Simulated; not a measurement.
GaBAs2 as one 4-atom ordering (R3m) on the zincblende lattice, relaxed with r2SCAN, was run under altered settings. All numbers are computed, without spin polarisation but where a row says otherwise.

```
B Ga As
1.0
     1.84754    1.06668    6.12991
    -1.84754    1.06668    6.12991
     0.00000   -2.13336    6.12991
B Ga As
1 1 2
Direct
  0.99812 0.99812 0.99812
  0.49930 0.49930 0.49930
  0.36688 0.36688 0.36688
  0.88570 0.88570 0.88570
```

The base run's other keys:
```yaml
kpoints:
  mp_grid: { grid: [4, 4, 4] }
hamiltonian:
  xc: hse06
scf:
  occupations: { method: fixed }
  n_extra_bands: 5
```

It takes 21 iterations with 1425 plane waves at 420 eV and 13 k points, and leaves a mean stress of +0.17 GPa. The gap over this mesh is 1.126 eV. It ran on 4 threads of Arm Neoverse N1 (shared host).

Outcomes, with energy and stress as changes against the base:

| setting | outcome | ΔF (meV/atom) | Δ mean stress (GPa) | gap on the mesh (eV) | iterations | wall time |
| --- | --- | --- | --- | --- | --- | --- |
| PBE hybrid, exx coeff 0.35, omega 0.3 1/Å | converged | – | -0.5 | 1.198 | 21 | 41 s |
| PBE hybrid, exx coeff 1.0, unscreened | converged | – | -6.5 | 6.289 | 30 | 52 s |
| scf.occupations: gaussian 0.5 | converged | -0.5 | 0.0 | 1.130 | 30 | 42 s |
| scf.convergence.dr2_threshold: 0.01 | converged, warned | 0.0 | 0.0 | 1.126 | 22 | 40 s |

A dash marks a value that wasn't obtained or can't be compared. Stress is positive in compression. The base took 42 s.

- PBE hybrid, exx coeff 0.35, omega 0.3 1/Å. That is 35 % exact exchange, screened with ω = 0.3 1/Å, against HSE06's 25 % screened at 0.208 1/Å. The mean stress moves by -0.5 GPa and the gap on the mesh by +0.072 eV (to 1.198). Totals of different functionals aren't comparable.
- PBE hybrid, exx coeff 1.0, unscreened. That is 100 % exact exchange, at all ranges, against HSE06's 25 % screened at 0.208 1/Å. The mean stress moves by -6.5 GPa and the gap on the mesh by +5.163 eV (to 6.289). Totals of different functionals aren't comparable.
- scf.convergence.dr2_threshold: 0.01. It converges in 22 iterations against the base's 21. Even so loose a threshold leaves the results unchanged here, which can't be counted on. Warned: force scf threshold loose.

Within 1 meV an atom, 0.1 GPa and 0.005 eV of the base stay: scf.occupations: gaussian 0.5; scf.convergence.dr2_threshold: 0.01.

The runs are scalar-relativistic, without spin-orbit coupling.

The meshes of the hybrids are coarse, so their gaps aren't converged to the digits shown.
